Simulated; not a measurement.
An ordered 8-atom cell of B4SbP3 on the zincblende lattice (P-43m) at its r2SCAN geometry, run in a plane-wave code at 4 levels of theory. No magnetic order. The prototype was imposed, so other structures may be more stable.

The PBE+SOC input:
```yaml
crystal:
  lattice:
    - [4.7160182675, 0.0, 0.0]
    - [0.0, 4.7160182675, 0.0]
    - [0.0, 0.0, 4.7160182675]
  atoms:
    - { symbol: P, position: [0.5, 0.0, 0.0] }
    - { symbol: B, position: [0.2344100882, 0.7655899118, 0.7655899118] }
    - { symbol: P, position: [0.0, 0.5, 0.0] }
    - { symbol: B, position: [0.7655899118, 0.2344100882, 0.7655899118] }
    - { symbol: P, position: [0.0, 0.0, 0.5] }
    - { symbol: B, position: [0.7655899118, 0.7655899118, 0.2344100882] }
    - { symbol: Sb, position: [0.5, 0.5, 0.5] }
    - { symbol: B, position: [0.2344100882, 0.2344100882, 0.2344100882] }
kpoints:
  mp_grid: { grid: [6, 6, 6] }
  band_path:
    path:
      - [0.0, 0.0, 0.0]
      - [0.0, 0.5, 0.0]
      - [0.5, 0.5, 0.0]
      - [0.5, 0.5, 0.5]
      - [0.0, 0.0, 0.177083]
    npoints: 1
hamiltonian:
  xc: pbe
scf:
  occupations: { method: fermi_dirac, width: 0.02 }
  n_extra_bands: 12
magnetization:
  noncollinear: true
  spin_orbit: true
output:
  forces: true
  stress: true
  eigenvalues: true
```

Main results, then, where recorded, the levels near the gap in eV from the Fermi energy (columns number the bands from 0), one row a point of the path (Γ, X, M, R, Γ–X (0.35)):
```
Crystal: 8 atoms, lattice volume = 104.888 Å³
Symmetry: 24 space group operations + 24 with time reversal
Magnetic group: BNS 215.71 (UNI 1573)
```
```
Basis set: ecut = 420 eV, 2103 PW (Γ)
Bands: 54, of which v1, the nominal top of the filled ones, is band 42 counted from 1 (41 counted from 0)
k-points: 20 of 216 (time reversal used)
Free energy (F): -9378.484637 eV
Fermi energy:    10.485224 eV
--- Forces (eV/Å), atoms counted from 1 ---
  atom   1  P       0.00000      0.00000      0.00000
  atom   2  B     -0.05254      0.05254      0.05254
  atom   3  P       0.00000      0.00000      0.00000
  atom   4  B       0.05254    -0.05254      0.05254
  atom   5  P       0.00000      0.00000      0.00000
  atom   6  B       0.05254      0.05254    -0.05254
  atom   7  Sb      0.00000      0.00000      0.00000
  atom   8  B     -0.05254    -0.05254    -0.05254
--- Stress (GPa, compression-positive) ---
        1.306698       0.000000       0.000000
        0.000000       1.306698       0.000000
        0.000000       0.000000       1.306698
  P = ⅓ Tr σ = 1.3067 GPa (13.067 kbar)
```
```tsv
band_32	band_33	band_34	band_35	band_36	band_37	band_38	band_39	band_40	band_41	band_42	band_43	band_44	band_45	band_46	band_47
-4.408	-4.408	-4.408	-4.408	-0.630	-0.630	-0.425	-0.425	-0.425	-0.425	0.493	0.493	0.514	0.514	0.514	0.514
-4.222	-4.222	-3.768	-3.768	-3.742	-3.742	-2.773	-2.773	-2.582	-2.582	0.774	0.774	1.167	1.167	3.581	3.581
-5.194	-5.194	-3.352	-3.352	-2.781	-2.781	-2.018	-2.018	-1.848	-1.848	2.352	2.352	2.357	2.357	3.156	3.156
-2.777	-2.777	-2.777	-2.777	-1.627	-1.627	-1.305	-1.305	-1.305	-1.305	2.148	2.148	2.148	2.148	2.157	2.157
-4.505	-4.505	-4.409	-4.409	-1.274	-1.274	-1.087	-1.087	-1.048	-1.048	0.447	0.447	1.110	1.110	1.231	1.231
```

PBE+SOC gives an indirect gap of 0.87 eV, from Γ to Γ–X (0.35 of the way from Γ); the least direct gap is 0.92 eV at Γ.

r2SCAN. Against the first input these blocks differ (the band path and keys that only write files left aside):
```yaml
hamiltonian:
  xc: r2scan
scf:
  occupations: { method: fixed }
  n_extra_bands: 6
```
(magnetization left out)

```
Basis set: ecut = 500 eV, 2601 PW (Γ)
Bands: 27, of which v1, the nominal top of the filled ones, is band 21 counted from 1 (20 counted from 0)
k-points: 20 of 216 (time reversal used)
Free energy (F): -9404.137272 eV
Fermi energy:    9.984922 eV
--- Forces (eV/Å), atoms counted from 1 ---
  atom   1  P       0.00000      0.00000      0.00000
  atom   2  B       0.00367    -0.00367    -0.00367
  atom   3  P       0.00000      0.00000      0.00000
  atom   4  B     -0.00367      0.00367    -0.00367
  atom   5  P       0.00000      0.00000      0.00000
  atom   6  B     -0.00367    -0.00367      0.00367
  atom   7  Sb      0.00000      0.00000      0.00000
  atom   8  B       0.00367      0.00367      0.00367
--- Stress (GPa, compression-positive) ---
        0.031282       0.000000       0.000000
        0.000000       0.031282       0.000000
        0.000000       0.000000       0.031282
  P = ⅓ Tr σ = 0.0313 GPa (0.313 kbar)
```
```tsv
band_16	band_17	band_18	band_19	band_20	band_21	band_22	band_23
-4.234	-4.234	0.000	0.000	0.000	1.127	1.127	1.127
-3.945	-3.472	-3.472	-2.334	-2.334	1.405	1.830	4.370
-4.976	-3.048	-2.447	-1.546	-1.546	3.087	3.087	3.908
-2.448	-2.448	-0.994	-0.994	-0.994	2.881	2.881	2.881
-4.220	-4.220	-0.720	-0.676	-0.676	1.069	1.810	1.889
```

r2SCAN gives an indirect gap of 1.07 eV, from Γ to Γ–X (0.35 of the way from Γ); the least direct gap is 1.13 eV at Γ. The mean stress is close to zero (0.03 GPa).

Task: Another run on the same cell gave
```
Basis set: ecut = 420 eV, 2103 PW (Γ)
Bands: 27, of which v1, the nominal top of the filled ones, is band 21 counted from 1 (20 counted from 0)
k-points: 10 of 64 (time reversal used)
hybrid outer 1: dexx = +1.355e-2 eV, tail = 2.54e-5 eV
hybrid outer 2: dexx = +7.125e-7 eV, tail = 5.00e-9 eV, Δε = 1.20e-3 eV, ΔF = 9.99e-4 eV/Å
Free energy (F): -9382.552872 eV
Fermi energy:    9.642489 eV
--- Forces (eV/Å), atoms counted from 1 ---
  atom   1  P       0.00000      0.00000      0.00000
  atom   2  B       0.01701    -0.01701    -0.01701
  atom   3  P       0.00000      0.00000      0.00000
  atom   4  B     -0.01701      0.01701    -0.01701
  atom   5  P       0.00000      0.00000      0.00000
  atom   6  B     -0.01701    -0.01701      0.01701
  atom   7  Sb      0.00000      0.00000      0.00000
  atom   8  B       0.01701      0.01701      0.01701
--- Stress (GPa, compression-positive) ---
       -1.445696       0.000000       0.000000
        0.000000      -1.445696       0.000000
        0.000000       0.000000      -1.445696
  P = ⅓ Tr σ = -1.4457 GPa (-14.457 kbar)
```
```tsv
band_16	band_17	band_18	band_19	band_20	band_21	band_22	band_23
-4.389	-4.389	0.000	0.000	0.000	1.631	1.631	1.631
-4.109	-3.592	-3.592	-2.399	-2.399	1.970	2.322	4.934
-5.174	-3.147	-2.542	-1.591	-1.591	3.682	3.682	4.420
-2.544	-2.544	-1.025	-1.025	-1.025	3.475	3.475	3.475
-4.379	-4.379	-0.742	-0.676	-0.676	1.571	2.312	2.419
```
Which level of theory and mesh gave it?

Result: It is HSE06, judged by the exchange loop and the size of the gap (a near hybrid could fit too), on 4×4×4; the blocks that differ from the first input, but for the band path:
```yaml
kpoints:
  mp_grid: { grid: [4, 4, 4] }
hamiltonian:
  xc: hse06
scf:
  occupations: { method: fixed }
  n_extra_bands: 6
```
(magnetization left out)
With HSE06 the valence top lies at Γ and the conduction bottom at Γ–X (0.35 of the way from Γ), 1.57 eV higher; the smallest vertical gap, at Γ, is 1.63 eV. At this geometry HSE06 finds -1.4 GPa, compression counted positive: its own equilibrium volume is smaller. The stress of a hybrid is loosely converged here.

PBE0. Against the first input these blocks differ (the band path and keys that only write files left aside):
```yaml
kpoints:
  mp_grid: { grid: [4, 4, 4] }
hamiltonian:
  xc: pbe0
scf:
  occupations: { method: fixed }
  n_extra_bands: 6
```
(magnetization left out)

```
Basis set: ecut = 420 eV, 2103 PW (Γ)
Bands: 27, of which v1, the nominal top of the filled ones, is band 21 counted from 1 (20 counted from 0)
k-points: 10 of 64 (time reversal used)
hybrid outer 1: dexx = +2.132e-2 eV, tail = 3.99e-5 eV
hybrid outer 2: dexx = +2.934e-6 eV, tail = 1.08e-8 eV, Δε = 1.73e-3 eV, ΔF = 1.75e-3 eV/Å
Free energy (F): -9382.505701 eV
Fermi energy:    9.313664 eV
--- Forces (eV/Å), atoms counted from 1 ---
  atom   1  P       0.00000      0.00000      0.00000
  atom   2  B       0.02144    -0.02144    -0.02144
  atom   3  P       0.00000      0.00000      0.00000
  atom   4  B     -0.02144      0.02144    -0.02144
  atom   5  P       0.00000      0.00000      0.00000
  atom   6  B     -0.02144    -0.02144      0.02144
  atom   7  Sb      0.00000      0.00000      0.00000
  atom   8  B       0.02144      0.02144      0.02144
--- Stress (GPa, compression-positive) ---
       -1.542526       0.000000       0.000000
        0.000000      -1.542526       0.000000
        0.000000       0.000000      -1.542526
  P = ⅓ Tr σ = -1.5425 GPa (-15.425 kbar)
```
```tsv
band_16	band_17	band_18	band_19	band_20	band_21	band_22	band_23
-4.437	-4.437	0.000	0.000	0.000	2.308	2.308	2.308
-4.183	-3.642	-3.642	-2.442	-2.442	2.640	2.987	5.630
-5.259	-3.191	-2.582	-1.626	-1.626	4.370	4.370	5.101
-2.584	-2.584	-1.049	-1.049	-1.049	4.160	4.160	4.160
-4.430	-4.430	-0.759	-0.686	-0.686	2.246	2.992	3.104
```

With PBE0 the valence top lies at Γ and the conduction bottom at Γ–X (0.35 of the way from Γ), 2.25 eV higher; the smallest vertical gap, at Γ, is 2.31 eV. The mean pressure at these positions is -1.5 GPa, compression counted positive. (The program warns that its thresholds are loose for a hybrid's stress.)

Small level splittings and stresses of the hybrids carry the error of their coarser meshes.

Totals of different functionals, or with and without spin-orbit coupling, can't be compared.

Only the levels marked +SOC include spin-orbit coupling.

Run times: 7 timed runs behind this (inputs of 8 atoms) took 2.6 to 33 s of wall time each (median 7.6 s), on 4 threads of Intel Xeon Platinum 8488C (Sapphire Rapids). For example: PBE band structure, 2.6 s; r2SCAN single point, 2.8 s; PBE relaxation, 6.4 s; r2SCAN relaxation, 7.6 s; HSE06 single point, 33 s; PBE0 single point, 33 s. Launch command: `dft run input.yaml --threads 4 --pin off --max-ram 6451MiB --backend cpu --events-out ev --progress --plain --runs-dir out`. The times give a sense of scale, and aren't a controlled comparison. The hosts were shared with other jobs. The program was a development build.
